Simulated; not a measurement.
Charge transition levels of Sc started on a Hf site in monoclinic HfO2 (first site at 0.639, 0.521, 0.604 in fractions of the cell)

Supercell of 96 atoms (a = 10.192 Å, b = 10.353 Å, c = 10.541 Å, α = 90.00°, β = 99.61°, γ = 90.00°), the single k point (¼, ¼, ¼) without its symmetry partners, the program with PAW and plane waves, without spin–orbit coupling. Each charge state was relaxed with PBEsol; other functionals are single points on PBEsol atoms; where several starts ran, each row takes the lowest. The valence top and gap of the host come from its small cell on a dense mesh, with the band extrema sought between the mesh points, lined up by the mean potential. Energies hold the monopole and alignment terms (assumed dielectric constant 18) and put the Fermi level at the host's valence top.

PBEsol (host gap 3.97 eV):

```
charge  energy less that of q = 0 (eV)  moment (μB)  nearest atoms to the placed atom or the middle of the vacant sites (Å)
    0*                           0.000          1.0                          O 2.06, O 2.06, O 2.16, O 2.16, O 2.20, O 2.24
    −1                           0.011  0 (no spin)                          O 2.05, O 2.05, O 2.15, O 2.17, O 2.20, O 2.26
```

Q: Where do the PBEsol transition levels lie? A level (q/q′) is [E(q′) − E(q)]/(q − q′).

A: Among the charges computed, from the valence top: (0/−1) at 0.01 eV (with a starred state).

r²SCAN (host gap 4.58 eV):

| charge | energy less that of q = 0 (eV) | moment (μB) | nearest atoms to the placed atom or the middle of the vacant sites (Å) |
| --- | --- | --- | --- |
| 0 | 0.000 | 1.0 | O 2.06, O 2.06, O 2.16, O 2.16, O 2.20, O 2.24 |
| −1 | 0.037 | 0 (no spin) | O 2.05, O 2.05, O 2.15, O 2.17, O 2.20, O 2.26 |

Q: Where do the r²SCAN transition levels lie? A level (q/q′) is [E(q′) − E(q)]/(q − q′).

A: Among the charges computed, from the valence top: (0/−1) at 0.04 eV.

* the charge sits partly or wholly in a band of the host, so this cell can't place a level with this state, and a match or miss with it says little.

A level within a few tenths of an eV of an edge may be shallow, or near the edge only because that functional's gap is too small. A cell of this size at one k point can't place a shallow carrier.

Semilocal functionals tend to spread a hole or an electron that a hybrid traps.

By PBEsol the host's top filled band at this k point lies 0.10 eV below the valence top and its lowest empty band 0.22 eV above the conduction edge. A charge in those bands shifts the levels by as much, and the point-charge term doesn't apply to it.

Run times: 12 of the runs behind this (inputs of 2 to 96 atoms) took 1.6 to 27 s of wall time each (median 7.5 s), on one NVIDIA GB300 GPU, with 8 threads of Arm Neoverse V2. Of these: PBEsol single point (4 runs, 2 to 12 atoms), 1.6 to 7 s each; r2SCAN single point (6 runs, 2 to 96 atoms), 1.7 to 17 s each; PBEsol relaxation (96 atoms), 10 s. Launch command of the longest: `dft run in.yaml --threads 8 --pin off --max-ram 118750MiB --runs-dir r --events-out ev --progress --plain --backend cuda --devices 0,`. This isn't a like-for-like benchmark. The machines were shared, and the program was a development build.
